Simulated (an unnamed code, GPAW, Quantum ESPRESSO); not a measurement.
# Photoemission of K on a BP sheet in every 14 sites, part 2 of 7

Wanted: the XPS lines and the band structure of K on a BP sheet in every 14 sites.

unnamed code, Quantum ESPRESSO 7.5 and GPAW 26.7.0; DFT, PBEsol, plane-wave PAW, default files, scalar-relativistic (the session's first sound run).

So far, gap on the path (eV): step 2 (the plain sheet) 0.868.

### Step 3. Relaxation

System of this step: KB7P7. The cell holds 15 atoms: 1 K, 7 B and 7 P. Its edges and angles: a = 8.493 Å, b = 8.493 Å, c = 16.483 Å, α = 90.0°, β = 90.0°, γ = 120.0°. It derives from BP. How the cell was made: modified sheet; group set above the sheet; group: K. Vacuum lies along c.

Levels and vacuum steps follow bond lengths, so the atoms are relaxed first. A dipole correction cancels the field between unlike faces.

The input, input.yaml:

```yaml
crystal:
  lattice:
    - [8.025, 2.7799415461, 0.0]
    - [-6.42, 5.5598830923, 0.0]
    - [0.0, 0.0, 16.4831309157]
  atoms:
    - { symbol: K, position: [0.856629515, 0.568219574, 0.5753234], spin: 0.3 }
    - { symbol: B, position: [0.192618105, 0.240692742, 0.426583151] }
    - { symbol: B, position: [0.476864693, 0.09474973, 0.426148311] }
    - { symbol: P, position: [0.094687917, 0.620260634, 0.425693901] }
    - { symbol: P, position: [0.519915597, 0.902682352, 0.42550197] }
    - { symbol: B, position: [0.61899631, 0.528061568, 0.425380874], spin: 0.3 }
    - { symbol: B, position: [0.906651326, 0.382232124, 0.425284322] }
    - { symbol: P, position: [0.954715901, 0.192122288, 0.425280294] }
    - { symbol: P, position: [0.811143551, 0.763029921, 0.425195613], spin: 0.3 }
    - { symbol: B, position: [0.762602606, 0.951663588, 0.425123641], spin: 0.3 }
    - { symbol: P, position: [0.377133517, 0.475903674, 0.425043105] }
    - { symbol: B, position: [0.332192649, 0.666433117, 0.424988698] }
    - { symbol: P, position: [0.236682291, 0.049391142, 0.4248584] }
    - { symbol: P, position: [0.667505187, 0.332285107, 0.424791941] }
    - { symbol: B, position: [0.048472172, 0.810947192, 0.4246766], spin: 0.3 }
magnetization:
  spin_polarized: true
kpoints:
  mp_grid: { grid: [3, 3, 1] }
scf:
  occupations: { method: fermi_dirac, width: 0.03 }
  n_extra_bands: 13
hamiltonian:
  xc: pbesol
  pseudopotentials: { kind: paw }
output:
  forces: true
  write_potential: true
  volumetric_format: []
efield:
  axis: 3
  dipole_correction: true
relax:
  f_tol: 0.03
  max_steps: 45
```

Launch:

```console
> dft run input.yaml --threads 8 --pin off --max-ram 22528MiB --backend cpu --events-out ev --progress --plain --runs-dir out
```

Numbers of over 12 decimals in the logs are rounded to 6 here.

Output:

```text
Warning: the band count 46 (scf.n_extra_bands) hosts the net moment |M| = 1.5000 μB (N_el = 65) but caps the reachable moment at 2·n_bands − N_el = 27.0000 μB, below the 49 bands that the automatic rule leaves for it — a moment growing past the seed, or the majority channel's smearing tail, pins there with fewer empty majority states than that count leaves; raise or omit scf.n_extra_bands unless the cap is intended
[...]
Crystal: 15 atoms, lattice volume = 1029.623 Å³
Basis set: ecut = 420 eV, 20125 PW (Γ), exchange–correlation on 120×120×240 points (8 copies of the dense FFT grid, shifted against one another)
Bands: 46, of which v1, the nominal top of the filled ones, is band 33 counted from 1 (32 counted from 0)
Symmetry: 1 space group operations
k-points: 5 of 9 (time reversal used)
[...]
Starting moments: Σ|m| = 1.5 μB on 5 of 15 sites
[...]
SCF iter   1: F=—  HF=-7772.067501 eV  |F-HF|=—  |Δ(HF+E_count)|=         —  Δρ=1.92e-2 (↑1.79e-2 ↓1.92e-2)  dr2=1.92e1  dr2_m=8.19e-2  M=0.402 μB ∫|m|=0.456 μB  β_m=0.30  ethr=3.10e-3  p=-0.000 e·Å  D=-2.12e-7 V/Å  ΔV_dip=0.00 eV  dr2_dipole=3.10e-1  V_vac-E_F(+/−)=6.07/6.07 eV  ⟨swp⟩=10.2  Hψ=2900  notcnv=0  defer=1
efield: sawtooth ramp at fractional position 0.9500 (placed from the atoms, in the widest stretch of the axis that holds none; the zero of the levels goes with the place), width 0.1000; the density the first Hamiltonian is built on has a dipole p = -0.000 e·Å; the dipole correction subtracts the counter field D = -2.12e-7 V/Å, which shifts the + side's vacuum level by +0.00 eV against the − side's; the planar-averaged density in the ramp window peaks in size at 2.9e-6 e/Å³
[...]
spin=Collinear: LDOS preconditioning applied to the charge; magnetization (m = ρ↑ − ρ↓) channel mixes plain (no charge-response kernel on spin).
SCF iter   2: F=—  HF=-7767.791933 eV  |F-HF|=—  |Δ(HF+E_count)|=    4.28e0  Δρ=1.20e-2 (↑1.11e-2 ↓1.20e-2)  dr2=7.85e0  dr2_m=4.23e-2  M=0.385 μB ∫|m|=0.425 μB  β_m=0.30  ethr=3.10e-3  p=0.343 e·Å  D=6.03e-2 V/Å  ΔV_dip=-0.99 eV  dr2_dipole=1.48e-1  V_vac-E_F(+/−)=4.51/5.50 eV  ⟨swp⟩=3.8  Hψ=951  notcnv=0  defer=41  κ⁻¹=1.0e0(r=1)
[...]
SCF iter   7: F=—  HF=-7764.803278 eV  |F-HF|=—  |Δ(HF+E_count)|=   3.66e-3  Δρ=5.24e-4 (↑4.45e-4 ↓5.24e-4)  dr2=1.52e-3  dr2_m=2.00e-3  M=0.313 μB ∫|m|=0.332 μB  β_m=0.88  ethr=4.70e-6  p=1.041 e·Å  D=1.83e-1 V/Å  ΔV_dip=-3.02 eV  dr2_dipole=5.72e-6  V_vac-E_F(+/−)=1.05/4.07 eV  ⟨swp⟩=7.4  Hψ=1148  notcnv=0  defer=44
[...]
spin-set hold released at iteration 7 (site moments contracting): the magnetisation degrees of freedom join the quasi-Newton model from the next iteration; the mixer history was flushed
SCF iter   8: F=—  HF=-7764.805595 eV  |F-HF|=—  |Δ(HF+E_count)|=   2.32e-3  Δρ=2.15e-4 (↑1.49e-4 ↓2.15e-4)  dr2=9.02e-4  dr2_m=1.95e-4  M=0.276 μB ∫|m|=0.292 μB  β_m=0.38  ethr=2.34e-6  p=1.040 e·Å  D=1.83e-1 V/Å  ΔV_dip=-3.01 eV  dr2_dipole=2.18e-6  V_vac-E_F(+/−)=1.05/4.06 eV  ⟨swp⟩=4.6  Hψ=835  notcnv=0  defer=40
density mixer auto → msr1: a metal under ldos (density of states about μ 0.49 of a free-electron gas's, 86 screened modes)
SCF iter   9: F=—  HF=-7764.805954 eV  |F-HF|=—  |Δ(HF+E_count)|=   3.59e-4  Δρ=1.31e-4 (↑9.21e-5 ↓1.31e-4)  dr2=4.24e-4  dr2_m=6.58e-5  M=0.246 μB ∫|m|=0.260 μB  β_m=0.69  ethr=1.39e-6  p=1.038 e·Å  D=1.82e-1 V/Å  ΔV_dip=-3.01 eV  dr2_dipole=5.20e-7  V_vac-E_F(+/−)=1.05/4.06 eV  ⟨swp⟩=4.0  Hψ=733  notcnv=0  defer=41
[...]
SCF iter  17: F=-7764.806504 eV  HF=-7764.806504 eV  |F-HF|=4.86e-8  |Δ(HF+E_count)|=   4.14e-7  Δρ=1.09e-6 (↑9.07e-7 ↓1.09e-6)  dr2=7.47e-8  dr2_m=8.57e-10  M=-0.001 μB ∫|m|=0.001 μB  ethr=4.03e-10  p=1.036 e·Å  D=1.82e-1 V/Å  ΔV_dip=-3.00 eV  dr2_dipole=2.36e-11  V_vac-E_F(+/−)=1.05/4.05 eV  ⟨swp⟩=13.6  Hψ=3646  notcnv=0
WARN: the starting moments were not kept: the SCF closed with an absolute magnetisation of 5.5e-4 μB, where they sum to 1.5 μB in size (5 sites). That is at most 0.1 of that sum. Measured as dr2_m measures the in/out step, that magnetisation stands 9.4e-9 eV from none, at or under the dr2_threshold of 2.3e-5 eV: it is no larger than a step whose dr2_m would equal this threshold. The system may hold no moment; this SC [...]
SCF 1 converged in 17 iterations: F = -7764.806504 eV  dr2 = 7.47e-8
[...]
relax step   1: F+E_penalty+E_count = -7764.80650430 eV  Δ(F+E_penalty+E_count) = +0.000e0 eV  max|allowed force component| = 7.314e-1 eV/Å  Δτ_max = 0.0000 Å  (17 SCF iters, dr2 threshold 2.25e-5 eV, accepted)
[...]
Starting moments: Σ|m| = 1.5 μB on 5 of 15 sites; this step starts from the density that it was given
[...]
iter 1 solved again at ethr=6.41e-5 eV; its pass at ethr=3.10e-3 eV (dr2=4.17e-2 eV) is discarded
SCF iter   1: F=—  HF=-7764.907323 eV  |F-HF|=—  |Δ(HF+E_count)|=         —  Δρ=9.40e-4 (↑9.24e-4 ↓9.40e-4)  dr2=4.24e-2  dr2_m=3.73e-4  M=-0.001 μB ∫|m|=0.014 μB  β_m=0.30  ethr=6.41e-5  p=1.036 e·Å  D=1.82e-1 V/Å  ΔV_dip=-3.00 eV  dr2_dipole=1.33e-3  V_vac-E_F(+/−)=1.02/4.02 eV  ⟨swp⟩=5.1  Hψ=2567  notcnv=0  defer=46
efield: sawtooth ramp at fractional position 0.9500 (handed on by an earlier solve), width 0.1000; the density the first Hamiltonian is built on has a dipole p = 1.036 e·Å; the dipole correction subtracts the counter field D = 1.82e-1 V/Å, which shifts the + side's vacuum level by -3.00 eV against the − side's; the planar-averaged density in the ramp window peaks in size at 3.0e-6 e/Å³
[...]
SCF iter   2: F=—  HF=-7764.900527 eV  |F-HF|=—  |Δ(HF+E_count)|=   6.80e-3  Δρ=6.35e-4 (↑6.17e-4 ↓6.35e-4)  dr2=2.04e-2  dr2_m=1.99e-4  M=-0.001 μB ∫|m|=0.012 μB  β_m=0.56  ethr=6.41e-5  p=1.047 e·Å  D=1.84e-1 V/Å  ΔV_dip=-3.03 eV  dr2_dipole=7.96e-4  V_vac-E_F(+/−)=0.99/4.02 eV  ⟨swp⟩=5.2  Hψ=657  notcnv=0  defer=44
[...]
SCF iter   7: F=-7764.897136 eV  HF=-7764.897138 eV  |F-HF|=1.35e-6  |Δ(HF+E_count)|=   2.10e-6  Δρ=6.21e-6 (↑6.21e-6 ↓6.16e-6)  dr2=3.97e-6  dr2_m=1.41e-8  M=-0.001 μB ∫|m|=0.001 μB  ethr=5.14e-8  p=1.086 e·Å  D=1.91e-1 V/Å  ΔV_dip=-3.14 eV  dr2_dipole=1.95e-9  V_vac-E_F(+/−)=0.89/4.03 eV  ⟨swp⟩=15.0  Hψ=3950  notcnv=0
the starting moments were not kept: the SCF closed with an absolute magnetisation of 9.1e-4 μB, where they sum to 1.5 μB in size (5 sites). That is at most 0.1 of that sum. Measured as dr2_m measures the in/out step, that magnetisation stands 2.3e-8 eV from none, at or under the dr2_threshold of 3.3e-5 eV: it is no larger than a step whose dr2_m would equal this threshold.
SCF 2 converged in 7 iterations: F = -7764.897136 eV  dr2 = 3.97e-6
  Residual-converged pass: ⟨swp⟩=1.0  Hψ=500  notcnv=0  max |occ|·‖R‖ = 7.0e-9 eV (tolerance 1.0e-8 eV)  dr2=3.97e-6  dr2_m=1.41e-8  dr2_onsite=3.73e-8  max |Δocc| = 1.2e-10
relax step   2: F+E_penalty+E_count = -7764.89713637 eV  Δ(F+E_penalty+E_count) = -9.063e-2 eV  max|allowed force component| = 4.285e-1 eV/Å  Δτ_max = 0.0633 Å  (7 SCF iters, dr2 threshold 3.34e-5 eV, accepted)
SCF iter   1: F=—  HF=-7764.930699 eV  |F-HF|=—  |Δ(HF+E_count)|=         —  Δρ=7.62e-4 (↑7.56e-4 ↓7.62e-4)  dr2=2.47e-2  dr2_m=1.51e-4  M=-0.000 μB ∫|m|=0.008 μB  β_m=0.35  ethr=4.38e-4  p=1.086 e·Å  D=1.91e-1 V/Å  ΔV_dip=-3.14 eV  dr2_dipole=2.34e-4  V_vac-E_F(+/−)=0.89/4.04 eV  ⟨swp⟩=10.0  Hψ=1526  notcnv=0  defer=44
[...]
spin=Collinear: Resta preconditioning applied to the charge; magnetization (m = ρ↑ − ρ↓) channel mixes plain (no charge-response kernel on spin).
SCF iter   2: F=—  HF=-7764.924768 eV  |F-HF|=—  |Δ(HF+E_count)|=   5.93e-3  Δρ=4.78e-4 (↑4.71e-4 ↓4.78e-4)  dr2=6.77e-3  dr2_m=7.53e-5  M=-0.001 μB ∫|m|=0.006 μB  β_m=0.54  ethr=3.80e-5  p=1.075 e·Å  D=1.89e-1 V/Å  ΔV_dip=-3.11 eV  dr2_dipole=2.54e-5  V_vac-E_F(+/−)=0.92/4.03 eV  ⟨swp⟩=4.4  Hψ=863  notcnv=0  defer=42  κ⁻¹=1.0e0(r=1)
density mixer auto → broyden: gapped, with many states about μ (density of states about μ 0.49 of a free-electron gas's, 86 screened modes)
SCF iter   3: F=—  HF=-7764.923543 eV  |F-HF|=—  |Δ(HF+E_count)|=   1.22e-3  Δρ=2.28e-4 (↑2.25e-4 ↓2.28e-4)  dr2=1.17e-3  dr2_m=1.21e-5  M=-0.001 μB ∫|m|=0.003 μB  β_m=1.20  ethr=1.04e-5  p=1.068 e·Å  D=1.88e-1 V/Å  ΔV_dip=-3.09 eV  dr2_dipole=4.08e-7  V_vac-E_F(+/−)=0.94/4.03 eV  ⟨swp⟩=4.4  Hψ=913  notcnv=0  defer=36  κ⁻¹=1.1e-1(r=2)
[...]
SCF iter   6: F=-7764.923807 eV  HF=-7764.923806 eV  |F-HF|=3.90e-7  |Δ(HF+E_count)|=   7.04e-6  Δρ=7.94e-6 (↑7.66e-6 ↓7.94e-6)  dr2=2.44e-6  dr2_m=1.40e-9  M=-0.001 μB ∫|m|=0.001 μB  ethr=1.77e-8  p=1.063 e·Å  D=1.87e-1 V/Å  ΔV_dip=-3.08 eV  dr2_dipole=1.64e-8  V_vac-E_F(+/−)=0.95/4.03 eV  ⟨swp⟩=14.2  Hψ=3792  notcnv=0
[...]
SCF 3 converged in 6 iterations: F = -7764.923807 eV  dr2 = 2.44e-6
[...]
relax step   3: F+E_penalty+E_count = -7764.92380659 eV  Δ(F+E_penalty+E_count) = -2.667e-2 eV  max|allowed force component| = 2.572e-2 eV/Å  Δτ_max = 0.0434 Å  (6 SCF iters, dr2 threshold 1.15e-5 eV, accepted)
[...]
SCF iter   4: F=-7764.923807 eV  HF=-7764.923807 eV  |F-HF|=1.29e-8  |Δ(HF+E_count)|=   1.16e-7  Δρ=6.48e-7 (↑6.44e-7 ↓6.48e-7)  dr2=1.94e-8  dr2_m=2.03e-11  M=-0.001 μB ∫|m|=0.001 μB  ethr=1.54e-10  p=1.062 e·Å  D=1.87e-1 V/Å  ΔV_dip=-3.08 eV  dr2_dipole=2.75e-11  V_vac-E_F(+/−)=0.96/4.03 eV  ⟨swp⟩=11.5  Hψ=3044  notcnv=0
[...]
SCF 4 converged in 4 iterations: F = -7764.923807 eV  dr2 = 1.94e-8
relax step   4: F+E_penalty+E_count = -7764.92380708 eV  Δ(F+E_penalty+E_count) = -4.942e-7 eV  max|allowed force component| = 2.579e-2 eV/Å  Δτ_max = 0.0000 Å  (4 SCF iters, accepted)
NSCF: frozen V_eff on 5 k-points
the band table was solved once a step of the walk had ended and its energy, with any forces and stress, was formed, with the checks that follow a solve (3689 applications of the Hamiltonian). They found nothing against the state; the energy, forces and stress were not computed again (output.eigenvalues in the input reference)
WARN: The input density's exchange-correlation potential varies sharply where the density is thin. Do not read a vacuum level from v_tot or v_xc, or from such a field of the output density. On a cell that repeats whose density bears no net charge and no dipole along the vacuum's axis use v_es (v_loc + v_h of the components); under efield.dipole_correction with no amplitude use v_es + v_field, which holds any external [...]
SCF converged after 4 iterations
Stability not checked: this state was not tested for a lower state beside it, because the mixer in use, unlike msr1, does not test its closes by its own steps (another_mixer; see scf.mixing.algorithm and scf.lower_state_search)
Magnetization: -0.0007 μB (32.4996 up, 32.5004 down)
Absolute magnetization: 0.0007 μB (∫|ρ↑−ρ↓|, with the PAW one-centre terms)
[...]
Per-site moments (μB) at R_I (Å): [(-8.666628845192373e-6, 1.292619), (-2.4665455229548944e-5, 0.764498), (-2.1233068613157756e-5, 0.763746), (-6.1417388680888215e-6, 0.764604), (-4.890052452705782e-6, 0.763682), (-3.2554474868754305e-5, 0.763504), (-3.2562620277386404e-5, 0.763455), (-2.043328063063574e-6, 0.763455), (-6.176002357641806e-6, 0.764605), (-2.1218797860502475e-5, 0.763768), (-2.073253763128711e-6, 0.763504), (-2.1116616985018403e-5, 0.763682), (-2.0254771020563883e-6, 0.763399), (-6.158132221257068e-6, 0.764509), (-3.255096800515934e-5, 0.763399)]
Free energy (F): -7764.923807 eV
[...]
Internal energy: -7764.896623 eV  (E = F + TS)
E sigma→0 (E₀):  -7764.910215 eV
Entropy (-TS):   -0.027184 eV (-1.812 meV/atom)
Fermi energy:    -0.180288 eV
Dipole field:    D = 0.186711 V/Å  (p = 1.062398 e·Å, saw-weighted, corrected)
Work function:   Φ+ = 0.9560 eV   Φ− = 4.0336 eV
Levels:          The Fermi level and band energies are counted from a zero that moves with the ramp; work functions are not
[...]
--- Forces (eV/Å), atoms counted from 1 ---
  atom   1  K     -0.00080377     0.00183571    -0.01415466
  atom   2  B     -0.00154200    -0.00130660     0.00772451
  atom   3  B     -0.00153095    -0.00653186     0.00972454
  atom   4  P     -0.01205477    -0.00474491    -0.02408028
  atom   5  P      0.00008651     0.00236978     0.00202032
  atom   6  B     -0.00787327    -0.00066231     0.00871170
  atom   7  B      0.00192009    -0.00802192     0.00946681
  atom   8  P      0.00881425     0.00159555     0.00713259
  atom   9  P      0.01209108    -0.00653632    -0.02253439
  atom  10  B     -0.00241603     0.00012144     0.00959122
  atom  11  P     -0.00204523    -0.00455527     0.00769336
  atom  12  B      0.00396710    -0.00079059     0.01006975
  atom  13  P     -0.00335363     0.00748259     0.00849276
  atom  14  P      0.00274143     0.01737095    -0.02578132
  atom  15  B      0.00194568     0.00225389     0.00601383
  max |Σ_I F_I| component: 1.20e-4 eV/Å
--- Band table (eV; the first three rows and the last of 10) ---
  k-point 0 ↑: bands = [... 29 lower, -3.3350, -2.9530, -2.9513, 0.2277, 1.2354, 1.2357, 1.3845, 1.3847, ... 9 higher]
  k-point 1 ↑: bands = [... 29 lower, -2.7544, -2.5849, -2.1941, -0.1705, 0.1246, 0.3941, 0.4694, 1.5635, ... 9 higher]
  k-point 2 ↑: bands = [... 29 lower, -2.7542, -2.5851, -2.1946, -0.1698, 0.1243, 0.3941, 0.4697, 1.5634, ... 9 higher]
  k-point 4 ↓: bands = [... 29 lower, -2.7546, -2.5850, -2.1945, -0.1702, 0.1249, 0.3939, 0.4694, 1.5633, ... 9 higher]
--- Relaxed structure (4 steps of the walk, 4 accepted, 0 SCFs on fresh bases) ---
  F+E_penalty+E_count = -7764.92380708 eV   max|allowed force component| = 2.579e-2 eV/Å
  atoms:
    - { symbol: K, position: [0.856773, 0.571215, 0.576710] }
    - { symbol: B, position: [0.190485, 0.238630, 0.428410] }
    - { symbol: B, position: [0.475327, 0.094965, 0.427353] }
    - { symbol: P, position: [0.096571, 0.619725, 0.419936] }
    - { symbol: P, position: [0.523802, 0.905281, 0.428190] }
    - { symbol: B, position: [0.619044, 0.524360, 0.423259] }
    - { symbol: B, position: [0.904749, 0.381462, 0.423232] }
    - { symbol: P, position: [0.952572, 0.191646, 0.428294] }
    - { symbol: P, position: [0.809386, 0.763630, 0.419964] }
    - { symbol: B, position: [0.761982, 0.953801, 0.427380] }
    - { symbol: P, position: [0.381381, 0.476520, 0.428259] }
    - { symbol: B, position: [0.334147, 0.667137, 0.427362] }
    - { symbol: P, position: [0.237470, 0.047719, 0.428312] }
    - { symbol: P, position: [0.665448, 0.332504, 0.419845] }
    - { symbol: B, position: [0.047673, 0.810080, 0.423370] }
```

It took 90 s on 8 threads of Arm Neoverse N1, shared host; peak memory 2.2 GiB.

Relaxation path:

```csv
step,energy less that of the first step (eV),largest force component (eV/Å)
1,0.0000,0.7314
2,-0.0906,0.4285
3,-0.1173,0.0257
4,-0.1173,0.0258
```

The atoms that moved most (Å):

```csv
atom,dx,dy,dz,length
P4,0.019,0.002,-0.095,0.097
P9,-0.018,-0.002,-0.086,0.088
P14,-0.018,-0.004,-0.082,0.084
P11,0.030,0.015,0.053,0.063
P13,0.017,-0.007,0.057,0.060
P5,0.015,0.025,0.044,0.053
P8,-0.014,-0.009,0.050,0.052
B6,0.024,-0.020,-0.035,0.047
```

This step gave:

```yaml
free_energy: -7764.9238 eV
energy_at_zero_smearing: -7764.9102 eV
smearing_term_ts: 0.02718 eV
fermi_energy: -0.1803 eV
magnetization: 0 μB
absolute_magnetization: 0 μB
symmetry_operations: 1
work_function_upper_face: 0.956 eV
work_function_lower_face: 4.034 eV
```

The relaxation ends 7.8 meV an atom lower, with a largest force component of 0.026 eV/Å. The starting moments have collapsed: the run ends non-magnetic.

(Continued in part 3 of 7.)

[Logs are printed without paths, hosts, clocks, repeated set-up lines and the standing remarks that a program may print on its own settings, such as how far it seeks lower states.]

[Hosts, paths, dates, database ids (printed as entryN), source tags and the programs' standing remarks are cut or masked in the printed files.]

[Maps of the electrostatic potential energy from the unnamed code leave out the sawtooth potential of an applied field or a dipole correction, so their vacuum need not be flat; work functions include it.]
